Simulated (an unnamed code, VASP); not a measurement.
SiC2: VASP beside the unnamed code

The input INCAR:

```
ALGO = Normal ; EDIFF = 1E-6
EDIFFG = -0.04 ; ENCUT = 600
GGA = PE ; IBRION = 2
ISIF = 3 ; ISMEAR = 0
LASPH = True ; LCHARG = False
LREAL = False ; LWAVE = False
NELM = 100 ; NSW = 90
PREC = Accurate ; SIGMA = 0.1
```

File KPOINTS:

```
k-points
0
Gamma
  6 6 2
```

Contents of POSCAR:

```
SiC2
1.0
    3.2278011793      0.0000000000      0.0000000000
   -1.6139005897      2.7953578197      0.0000000000
    0.0000000000      0.0000000000     13.7205408527
Si C
2 4
Direct
    0.3333333333      0.6666666667      0.5000000000
    0.6666666667      0.3333333333      0.5000000000
    0.3333333333      0.6666666667      0.8340867867
    0.3333333333      0.6666666667      0.1659132133
    0.6666666667      0.3333333333      0.8340867867
    0.6666666667      0.3333333333      0.1659132133
```

Input for the unnamed code:

```yaml
crystal:
  lattice:
    - [3.2278011793, 0.0, 0.0]
    - [-1.6139005897, 2.7953578197, 0.0]
    - [0.0, 0.0, 13.7205408527]
  atoms:
    - { symbol: Si, position: [0.3333333333, 0.6666666667, 0.5] }
    - { symbol: Si, position: [0.6666666667, 0.3333333333, 0.5] }
    - { symbol: C, position: [0.3333333333, 0.6666666667, 0.8340867867] }
    - { symbol: C, position: [0.3333333333, 0.6666666667, 0.1659132133] }
    - { symbol: C, position: [0.6666666667, 0.3333333333, 0.8340867867] }
    - { symbol: C, position: [0.6666666667, 0.3333333333, 0.1659132133] }
basis:
  ecutwfc: 420
kpoints:
  mp_grid: { grid: [6, 6, 2] }
hamiltonian:
  xc: pbe
scf:
  occupations: { method: gaussian, width: 0.1 }
  lower_state_search: "off"
output:
  forces: true
  stress: true
  eigenvalues: true
relax:
  adjacent_minimum: "off"
  f_tol: 0.04
  max_steps: 70
  cell: { stress_tol: 0.4 }
```

Alike in both runs: task relaxation of cell and atoms; functional PBE; k mesh 6 × 6 × 2; occupations gaussian, width 0.1 eV; no spin polarisation.

```csv
,VASP,unnamed code
version,VASP 6.6.1,unnamed code
potentials or method,"VASP PAW PBE potentials, release 64 (Si, C)","scalar-relativistic, plane waves, PAW"
plane-wave cutoff (eV),600,420
valence electrons in the cell,24,24
```

|  | VASP | unnamed code | unnamed code less VASP |
| --- | --- | --- | --- |
| gap on the k mesh at the Fermi level, each at its own relaxed structure (eV) | none | none | - |
| relaxed volume (Å³/atom) | 20.81 | 20.51 | -0.303 |
| relaxed cell length with the largest relative difference (Å) | 13.709 | 13.499 | -0.2099 |
| energy change over the relaxation (meV/atom) | -1 | -2 | -0.6 |

A gap of «none» marks a metal or a gap that the smearing closes.

Caveats: the k mesh is coarse (spacing up to 0.37 Å⁻¹), so the values aren't converged; this functional lacks dispersion, which binds the layers, so the pressure and a relaxed spacing across them are unreliable.

How long it took:

- unnamed code: 4.8 s of wall time on 1 thread of an Intel Xeon 6975P-C (Granite Rapids), started by `dft run input.yaml --threads 1 --pin off --max-ram 2560MiB --backend cpu --events-out ev --progress --plain --runs-dir out`.

Each run was timed once on a host shared with other jobs, which can slow it. The unnamed code's time covers its whole relaxation, of 4 steps. The unnamed code was a development build. These times show the scale of the cost.
